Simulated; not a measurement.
**Settings compared: CsCeS2**

input.yaml:

```yaml
crystal:
  lattice:
    - [2.157749, 3.73733, 0.0]
    - [-2.157749, 3.73733, 0.0]
    - [0.0, -2.491553, 7.73621]
  atoms:
    - { symbol: Ce, position: [0.5, 0.5, 0.5] }
    - { symbol: S, position: [0.2334, 0.2334, 0.7002] }
    - { symbol: S, position: [0.7666, 0.7666, 0.2998] }
    - { symbol: Cs, position: [0.0, 0.0, 0.0] }
  symmetry: { tolerance: 0.0003 }
kpoints:
  mp_grid: { grid: [5, 5, 5], shift: [0, 0, 0] }
magnetization:
  spin_polarized: false
scf:
  occupations: { method: fermi_dirac }
hamiltonian:
  pseudopotentials: { kind: paw }
  xc: r2scan
basis:
  ecutwfc: 500
output:
  forces: true
  stress: true
  eigenvalues: true
  write_density: true
  write_potential: true
  elf: true
  volumetric_format: npy
```

Launch command:

```bash
dft run input.yaml --threads 1 --pin off --max-ram 2560MiB --backend cpu --events-out ev --progress --plain --runs-dir out
```

Origin of the cell: a known structure type with other elements, at an estimated volume, so it need not be a known compound.

The smearing width isn't typed, so it takes its default of 0.1 eV.

Output of this run (shortened):

```
band count auto-derived: 27 (N_el = 33.0; filled up to band 17; 21 by the electrons, moments and atoms)
Pseudopotentials: kind: paw
Pseudopotential: Ce, paw, valence charge 12, recommended cutoff 500 eV (meta_gga), Ce.paw
Pseudopotential: S, paw, valence charge 6, recommended cutoff 500 eV (meta_gga), S.paw
Pseudopotential: Cs, paw, valence charge 9, recommended cutoff 500 eV (meta_gga), Cs.paw
Functional definition: r2SCAN
  exchange = r2scan_x(k0 = k0, k1 = k1, a1 = a1)
  correlation = r2scan_c
Crystal: 4 atoms, lattice volume = 124.773 Å³
Basis set: ecut = 500 eV, 3173 PW (Γ), exchange–correlation on 128×128×240 points (64 copies of the dense FFT grid, shifted against one another)
Bands: 27, of which v1, the nominal top of the filled ones, is band 17 counted from 1 (16 counted from 0)
[… 12 lines left out …]
Initial density: superposition of atomic densities (chi_scale 0.1, normalization cell, long waves kept (reshape's long-wave potential 0.06 eV rms))
Functional: x = r2scan, c = r2scan; τ floored in thin density (d = 2e-4 eV/Å³)
SCF iter   1: F=—  HF=-14098.275659 eV  Δρ=8.69e-2  dr2=6.58e0  dr2_τ=5.88e-2
SCF iter   2: F=—  HF=-14095.288068 eV  Δρ=4.28e-2  dr2=1.85e0  dr2_τ=1.89e-1  defer=3
SCF iter   3: F=—  HF=-14095.424254 eV  Δρ=8.84e-3  dr2=2.35e-1  dr2_τ=5.50e-3  defer=1
SCF iter   4: F=—  HF=-14095.261243 eV  Δρ=4.32e-3  dr2=4.86e-2  dr2_τ=1.65e-3
SCF iter   5: F=—  HF=-14095.157589 eV  Δρ=1.59e-3  dr2=6.07e-3  dr2_τ=3.08e-4
[… 3 lines left out …]
SCF iter   9: F=—  HF=-14095.166382 eV  Δρ=6.85e-5  dr2=2.29e-5  dr2_τ=1.65e-7
SCF iter  10: F=—  HF=-14095.166377 eV  Δρ=2.63e-5  dr2=3.63e-6  dr2_τ=2.11e-7
SCF iter  11: F=—  HF=-14095.166375 eV  Δρ=1.35e-5  dr2=8.08e-7  dr2_τ=1.34e-8
SCF iter  12: F=—  HF=-14095.166375 eV  Δρ=4.64e-6  dr2=5.68e-8  dr2_τ=1.90e-9
SCF iter  13: F=-14095.166375 eV  HF=-14095.166375 eV  Δρ=3.15e-6  dr2=1.82e-8  dr2_τ=3.51e-10
SCF 1 converged in 13 iterations: F = -14095.166375 eV  dr2 = 1.82e-8
SCF converged after 13 iterations
Free energy (F): -14095.166375 eV
Harris-Foulkes:  -14095.166375 eV  (|F-HF|=1.22e-8)
Internal energy: -14094.902502 eV  (E = F + TS)
E sigma→0 (E₀):  -14095.034439 eV
Entropy (-TS):   -0.263873 eV (-65.968 meV/atom)
Fermi energy:    8.369427 eV
--- Per-component energies (eV) ---
  E_band       = -111.531917
  E_kinetic    = 724.516262
  E_local      = -1057.391052  (includes V_loc(G=0)·N_el)
  E_nonlocal   = 46.140472
  E_hartree    = 367.191724
  E_xc         = -565.942098
  E_vxc        = -604.644693  (∫ρ·V_xc dr)
  E_paw        = -11809.923452  (= ΣΔE_a)
  E_vpaw       = 15.428542  (= ΣTr[D̂ρ^β])
  E_aug_tail   = 0.000002  (compensation charges beyond the density's cutoff)
  E_vtau       = 30.032164  (kinetic-family band-sum trace: ∫τ·v_τ [+ j·A + Jᵃ·Aᵃ] dr)
  E_ewald      = -1799.407081
  E_core_change = -0.087278  (= ΣΔE_core)
  E_smearing   = -0.263873  (= −TS)
  Σ components = -14095.166375   (vs F -14095.166375, Δ=0.00e0)
--- Forces (eV/Å), atoms counted from 1 ---
  atom   1  Ce     0.000000    -0.000000     0.000000
  atom   2  S     -0.000000    -0.000000    -0.818197
  atom   3  S      0.000000     0.000000     0.818197
  atom   4  Cs     0.000000     0.000000     0.000000
  max |Σ_I F_I| component: 1.11e-16 eV/Å
--- Stress (GPa, compression-positive) ---
       -1.339341      -0.000000      -0.000000
       -0.000000      -1.339341       0.000000
       -0.000000       0.000000       1.326304
  P = ⅓ Tr σ = -0.4508 GPa (-4.508 kbar)
```

The same input was run again with these changes:

1. `scf.occupations.method` fermi_dirac → gaussian; `scf.occupations.width` default → 0.05; `hamiltonian.hubbard` default → { sites: [{ species: Ce, l: f, u_eff: 2.0 }], double_counting: fll }
2. `scf.eigensolver.kind` default → davidson; `kpoints.mp_grid.grid` [5, 5, 5] → [2, 2, 2]
3. `crystal.symmetry` { tolerance: 0.0003 } → { detect: false }

```
 run        end  SCF iterations  P (GPa)  max force component (eV/Å)  moment (μB)  ΔE(σ→0) (meV/atom)
base  converged              13    -0.45                       0.818            –                   0
   1  converged              19    -0.02                       0.726            –                   –
   2  converged              12    -0.41                       0.869            –               38.20
   3  converged              13    -0.45                       0.818            –                0.00
```

Energies are compared only where functional, datasets, charge and starting cell are the same.

Not properties of the system: run 2 (too coarse or loose: `kpoints.mp_grid.grid` = [2, 2, 2]).

Caveats of the base run: f shells without a U or exact exchange are poorly placed; no spin polarisation, so a magnetic state may lie lower; no spin-orbit coupling, though heavy elements are present; the k mesh is coarse if the cell is a metal.

Time of the base run: 13 s on 1 thread of Intel(R) Xeon(R) 6975P-C (Granite Rapids) (shared host), peak memory 0.73 GiB, from the program's own first density.
